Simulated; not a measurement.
AcSb in the PtS-type structure

Level of theory: DFT, PBE, scalar-relativistic, no spin polarisation; plane waves to 600 eV with PAW datasets, 6×6×6 k-mesh, Gaussian smearing of 0.05 eV. The datasets are the program's generated set soft_2.

```cif
data_structure
_symmetry_space_group_name_H-M 'P 1'
_symmetry_Int_Tables_number 1
_cell_length_a 5.7550
_cell_length_b 5.7550
_cell_length_c 6.4538
_cell_angle_alpha 90.000
_cell_angle_beta 90.000
_cell_angle_gamma 90.000
_cell_volume 213.75
loop_
_atom_site_label
_atom_site_type_symbol
_atom_site_fract_x
_atom_site_fract_y
_atom_site_fract_z
_atom_site_occupancy
Ac1 Ac 0.00000 0.50000 0.00000 1
Ac2 Ac 0.50000 0.00000 0.50000 1
Sb1 Sb 0.00000 0.00000 0.25000 1
Sb2 Sb 0.00000 0.00000 0.75000 1
```

The start was a prototype's sites filled with these elements, not a measured cell.

The geometry was relaxed with PBE and stays fixed; the gap of the first row includes a band path, the others are on their meshes. A negative pressure means that the level wants a smaller cell.

| level | k-mesh | gap (eV) | P (GPa) | f electrons (Löwdin) | rough cost (core-min) |
| --- | --- | --- | --- | --- | --- |
| PBE | 6×6×6 | metal | 0.0 | 0.30 | – |
| PBEsol | 6×6×6 | metal | -1.2 | 0.30 | 0.6 |
| PBE with spin–orbit coupling | 6×6×6 | metal | -0.1 | 0.28 | 5 |

(1) What do the gap and the pressure become under r²SCAN (6×6×6)?

(2) And under LDA (6×6×6): gap, pressure?

Answers:

(1) Gap zero (metallic), pressure 0.0 GPa; cost roughly 60 core-seconds.

(2) Gap zero (metallic), pressure -1.9 GPa; cost of the order of 40 core-seconds.

**Reading the ladder.**

To first order a pressure P at this geometry moves the equilibrium volume by ΔV/V ≈ P/B0, with B0 = 31 GPa from PBE's equation of state: PBE with spin–orbit coupling −0.11/31.0 = −0.3 %, about 53.3 Å³/atom; PBEsol −1.24/31.0 = −4.0 %, about 51.3 Å³/atom; LDA −1.95/31.0 = −6.3 %, about 50.1 Å³/atom (from 53.44). These are estimates, not relaxations, and those over 6 % overshoot where the cell shrinks, since it stiffens.

The pressures rise from LDA over PBEsol to PBE. The gradient terms favour an uneven density and so weaken the binding; PBEsol's are smaller than PBE's, and LDA has none.

Pressures are a third of the stress tensor's trace; costs are rough, on shared cores (Intel(R) Xeon(R) Platinum 8488C (Sapphire Rapids)).
